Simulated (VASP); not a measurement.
HPtBr3:

```xyz
5
Lattice="4.6842 0.0000 0.0000 0.0000 4.6842 0.0000 0.0000 0.0000 4.6842" Properties=species:S:1:pos:R:3 pbc="T T T"
H     2.3421    2.3421    2.3421
Pt    0.0000    0.0000    0.0000
Br    2.3421    2.3421    0.0000
Br    0.0000    2.3421    2.3421
Br    2.3421    0.0000    2.3421
```

The cell was built by a generator and needn't be a form met in nature.

| Item | Value |
| --- | --- |
| Program | VASP 6.6.1 |
| Task | relaxation of cell and atoms |
| Functional | PBE |
| Potentials or basis | VASP PAW PBE potentials, release 64 (H, Pt, Br) |
| Cutoff | 600 eV |
| k mesh | 6 × 6 × 6 |
| Occupations | gaussian, width 0.05 eV |
| Spin | no spin polarisation |

At the start: pressure -2.3 GPa; volume 20.56 Å³/atom.

**Question.** Where does the relaxation end?

**Answer.** Over 3 steps the energy falls by 9.6 meV/atom and the volume is 19.27 Å³/atom (-6.2 %); space group Pm-3m (No. 221, to 0.05 Å).

Step by step:
| step | energy change (eV) | largest force (eV/Å) | pressure (GPa) | volume (Å³) |
| --- | --- | --- | --- | --- |
| 1 | 0.0000 | 0.0000 | -2.27 | 102.78 |
| 2 | -0.0420 | 0.0000 | -0.84 | 98.51 |
| 3 | -0.0479 | 0.0000 | -0.01 | 96.36 |

Final structure:
```
H Pt Br
1.0
     4.58465    0.00000    0.00000
     0.00000    4.58465    0.00000
     0.00000    0.00000    4.58465
H Pt Br
1 1 3
Direct
  0.50000 0.50000 0.50000
  0.00000 0.00000 0.00000
  0.50000 0.50000 0.00000
  0.00000 0.50000 0.50000
  0.50000 0.00000 0.50000
```

Cost: the PBE cell relaxation behind this (5 atoms in its input) took 2.7 min (wall time) on one MPI rank of Intel Xeon Platinum 8488C (Sapphire Rapids). Command: `mpirun -np 1 vasp_std > vasp.out`. The host was shared with other jobs.
